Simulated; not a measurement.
La3InN4, ordered on the wurtzite lattice (Pm) with 8 atoms a cell at its r2SCAN geometry, run in a plane-wave code at 2 levels of theory. Values at 0 K without nuclear motion; no magnetic order is allowed, and the phase may be a hypothetical one.

The PBE+SOC input:
```yaml
crystal:
  lattice:
    - [5.8171360193, 0.0, 0.003959929]
    - [0.0, 3.9608715249, 0.0]
    - [0.0043648584, 0.0, 7.0081978715]
  atoms:
    - { symbol: In, position: [0.0129613679, 0.0, 0.6597824371] }
    - { symbol: La, position: [0.0159325851, 0.5, 0.1639820668] }
    - { symbol: La, position: [0.5273614396, 0.5, 0.8268306288] }
    - { symbol: La, position: [0.5194459409, 0.0, 0.3484406651] }
    - { symbol: "N", position: [0.6401974297, 0.0, 0.669508296] }
    - { symbol: "N", position: [0.5979322938, 0.5, 0.1679843823] }
    - { symbol: "N", position: [0.0964534732, 0.5, 0.8138832507] }
    - { symbol: "N", position: [0.0897154699, 0.0, 0.3495882734] }
kpoints:
  mp_grid: { grid: [4, 6, 4] }
  band_path:
    path:
      - [0.0, 0.0, 0.0]
      - [0.0, -0.5, 0.0]
      - [0.0, -0.5, -0.5]
      - [0.0, 0.0, -0.5]
      - [-0.5, 0.0, -0.5]
      - [-0.5, -0.5, -0.5]
      - [-0.5, -0.5, 0.0]
      - [-0.5, 0.0, 0.0]
    npoints: 1
hamiltonian:
  xc: pbe
scf:
  occupations: { method: fermi_dirac, width: 0.02 }
  n_extra_bands: 12
magnetization:
  noncollinear: true
  spin_orbit: true
output:
  forces: true
  stress: true
  eigenvalues: true
```

Main results, then, where recorded, the levels near the gap in eV from the Fermi energy (columns number the bands from 0), one row a point of the path (Γ, Z, D, B, A, E, C₂, Y₂):
```
Crystal: 8 atoms, lattice volume = 161.475 Å³
Symmetry: 2 space group operations + 2 with time reversal
Magnetic group: BNS 6.19 (UNI 26)
```
```
Basis set: ecut = 420 eV, 3181 PW (Γ)
k-points: 40 of 96 (time reversal used)
SCF converged after 13 iterations
Free energy (F): -25909.169861 eV
Fermi energy:    9.886179 eV
--- Forces (eV/Å), atoms counted from 1 ---
  atom   1  In      0.10005      0.00000      0.02440
  atom   2  La    -0.03152      0.00000    -0.01067
  atom   3  La    -0.02487      0.00000      0.01355
  atom   4  La    -0.02606      0.00000    -0.01560
  atom   5  N     -0.17887      0.00000      0.00528
  atom   6  N       0.02342      0.00000    -0.00034
  atom   7  N       0.08097      0.00000      0.16582
  atom   8  N       0.05687      0.00000    -0.18240
--- Stress (GPa, compression-positive) ---
        1.028360       0.000000      -0.025027
        0.000000       1.003161       0.000000
       -0.025027       0.000000       0.965337
  P = ⅓ Tr σ = 0.9990 GPa (9.990 kbar)
```
```tsv
band_56	band_57	band_58	band_59	band_60	band_61	band_62	band_63	band_64	band_65	band_66	band_67	band_68	band_69	band_70	band_71
-1.566	-1.566	-1.344	-1.344	-1.120	-1.120	-0.982	-0.982	-0.636	-0.636	0.325	0.325	1.840	1.840	2.183	2.183
-1.317	-1.317	-1.236	-1.236	-1.096	-1.096	-1.018	-1.018	-0.549	-0.549	1.899	1.899	2.120	2.120	2.345	2.345
-1.187	-1.187	-0.996	-0.996	-0.933	-0.933	-0.865	-0.865	-0.325	-0.325	1.499	1.499	2.017	2.017	2.371	2.371
-1.610	-1.610	-1.358	-1.358	-1.025	-1.025	-0.927	-0.927	-0.759	-0.759	1.019	1.019	1.813	1.813	1.962	1.962
-1.762	-1.762	-1.609	-1.609	-1.309	-1.309	-1.051	-1.051	-1.011	-1.011	1.560	1.560	2.243	2.243	2.627	2.627
-1.171	-1.171	-1.042	-1.042	-0.939	-0.939	-0.777	-0.777	-0.645	-0.645	2.039	2.039	2.442	2.442	2.549	2.549
-1.648	-1.648	-1.360	-1.360	-1.275	-1.275	-0.848	-0.848	-0.659	-0.659	2.195	2.195	2.437	2.437	2.522	2.522
-1.735	-1.735	-1.699	-1.699	-1.491	-1.491	-0.893	-0.893	-0.782	-0.782	1.179	1.179	2.015	2.015	2.476	2.476
```

The PBE+SOC gap is indirect, 0.65 eV (D to Γ), below the direct gap of 0.96 eV at Γ.

**Question.** In the first input these blocks are replaced (the band path and keys that only write files left aside):
```yaml
hamiltonian:
  xc: r2scan
scf:
  occupations: { method: fixed }
  n_extra_bands: 6
```
(magnetization left out)
What comes out?

**Answer.**
```
Basis set: ecut = 500 eV, 4103 PW (Γ)
k-points: 40 of 96 (time reversal used)
SCF converged after 9 iterations
Free energy (F): -25953.917993 eV
Fermi energy:    9.410596 eV
--- Forces (eV/Å), atoms counted from 1 ---
  atom   1  In    -0.00099      0.00000      0.00047
  atom   2  La    -0.00090      0.00000      0.00168
  atom   3  La    -0.00410      0.00000      0.00072
  atom   4  La    -0.00087      0.00000    -0.00123
  atom   5  N       0.00080      0.00000      0.00109
  atom   6  N       0.00036      0.00000    -0.00047
  atom   7  N       0.00432      0.00000    -0.00486
  atom   8  N       0.00138      0.00000      0.00263
--- Stress (GPa, compression-positive) ---
       -0.011352       0.000000      -0.004492
        0.000000       0.024364       0.000000
       -0.004491       0.000000       0.016180
  P = ⅓ Tr σ = 0.0097 GPa (0.097 kbar)
```
```tsv
band_28	band_29	band_30	band_31	band_32	band_33	band_34	band_35
-1.262	-1.022	-0.744	-0.720	-0.306	0.917	2.472	2.887
-0.981	-0.855	-0.806	-0.719	-0.239	2.525	2.771	3.005
-0.855	-0.657	-0.646	-0.533	0.000	2.110	2.653	3.038
-1.308	-1.016	-0.661	-0.636	-0.444	1.649	2.476	2.609
-1.493	-1.325	-0.977	-0.700	-0.693	2.190	2.925	3.344
-0.821	-0.707	-0.613	-0.448	-0.325	2.667	3.104	3.250
-1.327	-1.033	-0.973	-0.475	-0.358	2.842	3.100	3.201
-1.428	-1.416	-1.166	-0.533	-0.465	1.781	2.693	3.160
```
r2SCAN gives an indirect gap of 0.92 eV, from D to Γ; the least direct gap is 1.22 eV at Γ. The mean stress is close to zero (0.01 GPa).

Totals of different functionals, or with and without spin-orbit coupling, can't be compared.

Only the levels marked +SOC include spin-orbit coupling.

Cost: 5 timed runs behind this (inputs of 8 atoms) took 19 to 98 s of wall time each (median 84 s), on 4 threads of Arm Neoverse V2. Of these: r2SCAN single point, 19 s; PBE band structure, 20 s; r2SCAN relaxation, 84 s; PBE relaxation, 89 s. Launch command: `dft run input.yaml --threads 4 --pin off --max-ram 6451MiB --backend cpu --events-out ev --progress --plain --runs-dir out`. This isn't a like-for-like benchmark. The hosts were shared with other jobs. The program was a development build.
